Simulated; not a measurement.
input.yaml

```yaml
crystal:
  lattice:
    - [4.4596284665, 0.0, 0.0]
    - [-2.2298142332, 3.8621515434, 0.0]
    - [0.0, 0.0, 2.3830357763]
  atoms:
    - { symbol: V, position: [0.0, 0.0, 0.0] }
    - { symbol: V, position: [0.3333333333, 0.6666666667, 0.5] }
    - { symbol: V, position: [0.6666666667, 0.3333333333, 0.5] }
hamiltonian:
  xc: pbesol
  pseudopotentials:
    kind: paw
    paw:
      V: "pseudopotentials/V.paw"
basis:
  ecutwfc: 420
  fft_grid_basis: typed
kpoints:
  mp_grid: { grid: [9, 9, 15], shift: [0, 0, 0] }
magnetization:
  spin_polarized: false
scf:
  occupations: { method: fermi_dirac, width: 0.1 }
  lower_state_search: "off"
output:
  stress: true
```

Output

```
Warning: the record states the generating functional pbe (its physics header spells it `PBE`), which answers neither for hamiltonian.xc's functional nor for the pbesol family's — results may be inconsistent (PPs are generated against a specific XC)
Engine: dft, x86_64-unknown-linux-gnu
Pseudopotentials: kind: paw
Pseudopotential: V, paw, valence charge 13, recommended cutoff 420 eV (normal) 
Functional definition: PBEsol
  exchange = pbesol_x
  correlation = pbesol_c
Crystal: 3 atoms, lattice volume = 41.045 Å³
Basis set: ecut = 420 eV, 817 PW (Γ)
Bands: 24, of which v1, the nominal top of the filled ones, is band 20 counted from 1 (19 counted from 0)
Symmetry: 24 space group operations
Space group: P6/mmm (ITA 191), of the structure as read, at distance tolerance 3.4e-5 Å
k-points: 96 of 1215
Non-local potential: V, projectors of the file, l = 0: 3, l = 1: 2, l = 2: 3, l = 3: 1
PAW form: soft (Blöchl's): semilocal exchange-correlation on the pseudo side does not see the compensation charge
PAW frozen core: V, regenerated for the run's functional, and the local potential with it (the file was generated under x = pbe(κ = 0.804, μ = 0.2195149727645171), c = pbe(β = 0.06672455060314922))
PAW one-centre angular grid: V, 590 points (default); XC on 64 Gauss nodes
Initial density: superposition of atomic densities (neutral atoms: chi_scale 0, normalization atom), corrected by the library's trained network
Initial wavefunctions: pseudopotential atomic-orbital guess
Functional: x = pbesol(κ = 0.804, μ = 0.12345679012345678), c = pbesol(β = 0.046)
SCF iter   1: F=—  HF=-8655.490209 eV  |F-HF|=—  |Δ(HF+E_count)|=         —  Δρ=1.12e-2  dr2=4.24e-2  ethr=1.77e-3  ⟨swp⟩=3.4  Hψ=7396  notcnv=0
SCF iter   2: F=—  HF=-8655.483745 eV  |F-HF|=—  |Δ(HF+E_count)|=   6.46e-3  Δρ=5.73e-3  dr2=1.34e-2  ethr=1.09e-4  ⟨swp⟩=2.0  Hψ=3326  notcnv=0
SCF iter   3: F=—  HF=-8655.482297 eV  |F-HF|=—  |Δ(HF+E_count)|=   1.45e-3  Δρ=8.07e-4  dr2=1.63e-4  ethr=3.44e-5  ⟨swp⟩=2.0  Hψ=2638  notcnv=0
SCF iter   4: F=—  HF=-8655.482301 eV  |F-HF|=—  |Δ(HF+E_count)|=   3.62e-6  Δρ=1.66e-4  dr2=6.71e-6  ethr=4.17e-7  ⟨swp⟩=2.1  Hψ=3741  notcnv=0
SCF iter   5: F=—  HF=-8655.482306 eV  |F-HF|=—  |Δ(HF+E_count)|=   5.58e-6  Δρ=2.90e-5  dr2=2.62e-7  ethr=1.72e-8  ⟨swp⟩=2.3  Hψ=3901  notcnv=0
SCF iter   6: F=-8655.482306 eV  HF=-8655.482306 eV  |F-HF|=6.40e-8  |Δ(HF+E_count)|=   2.72e-8  Δρ=1.47e-5  dr2=7.75e-8  ethr=2.56e-10  ⟨swp⟩=4.0  Hψ=7203  notcnv=0
SCF 1 converged in 6 iterations: F = -8655.482306 eV  dr2 = 7.75e-8
SCF converged after 6 iterations
Free energy (F): -8655.482306 eV
Harris-Foulkes:  -8655.482306 eV  (|F-HF|=6.40e-8)
Internal energy: -8655.359404 eV  (E = F + TS)
E sigma→0 (E₀):  -8655.420855 eV
Entropy (-TS):   -0.122902 eV (-40.967 meV/atom)
Fermi energy:    16.292043 eV
--- Per-component energies (eV) ---
  E_band       = -447.424165
  E_kinetic    = 1008.340198
  E_local      = -2748.608893  (includes V_loc(G=0)·N_el)
  E_nonlocal   = -131.050098
  E_hartree    = 1255.247661
  E_xc         = -387.984293
  E_vxc        = -493.983416  (∫ρ·V_xc dr)
  E_paw        = -3259.565814  (= ΣΔE_a)
  E_vpaw       = -592.614487  (= ΣTr[D̂ρ^β])
  E_aug_tail   = 0.000742  (compensation charges beyond the density's cutoff)
  E_ewald      = -4392.187946
  E_core_change = 0.449037  (= ΣΔE_core)
  E_smearing   = -0.122902  (= −TS)
  E_closure    = -0.000000  (closes the sum)
  Σ components = -8655.482306   (vs F -8655.482306, Δ=0.00e0)
--- Stress (GPa, compression-positive) ---
       -7.033728       0.000000       0.000000
        0.000000      -7.033728       0.000000
        0.000000       0.000000      -7.099867
  P = ⅓ Tr σ = -7.0558 GPa (-70.558 kbar)
```

Timing: the PBEsol equation of state behind this (3 atoms in its input) took 1.1 s of wall time on 2 threads (processor not recorded). The program was a development build.
